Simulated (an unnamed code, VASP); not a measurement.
**One calculation of WS2, two programs**

```
W S
1.0
     3.16829    0.00000    0.00000
    -1.58414    2.74382    0.00000
     0.00000    0.00000   32.00000
W S
1 2
Direct
  0.00000 0.00000 0.50000
  0.33333 0.66667 0.54978
  0.66667 0.33333 0.45022
```

The cell was built by a generator and needn't be a form met in nature.

Alike in both runs: functional PBE; dispersion D3(BJ); k mesh 15 × 15 × 1; occupations gaussian, width 0.1 eV; no spin polarisation.

The unnamed code relaxed the structure, and its values are those at the end. VASP's run is a single point on that final structure, the one shown.

|  | VASP | unnamed code |
| --- | --- | --- |
| version | VASP 6.6.1 | unnamed code |
| potentials or method | VASP PAW PBE potentials, release 64 (W_sv, S) | scalar-relativistic, plane waves, PAW |
| plane-wave cutoff (eV) | 520 | 420 |
| valence electrons in the cell | 26 | 26 |

The unnamed code gave:

```
gap on the k mesh at the Fermi level (eV)  : none
work function, face that differs most (eV) : 4.85
```

**Question.** What did VASP give for the same quantities?

**Answer.** gap on the k mesh at the Fermi level (eV): none; work function, face that differs most (eV): 4.82.

A gap of «none» marks a metal or a gap that the smearing closes.

The runs have no spin-orbit coupling, so splittings on W are missing.
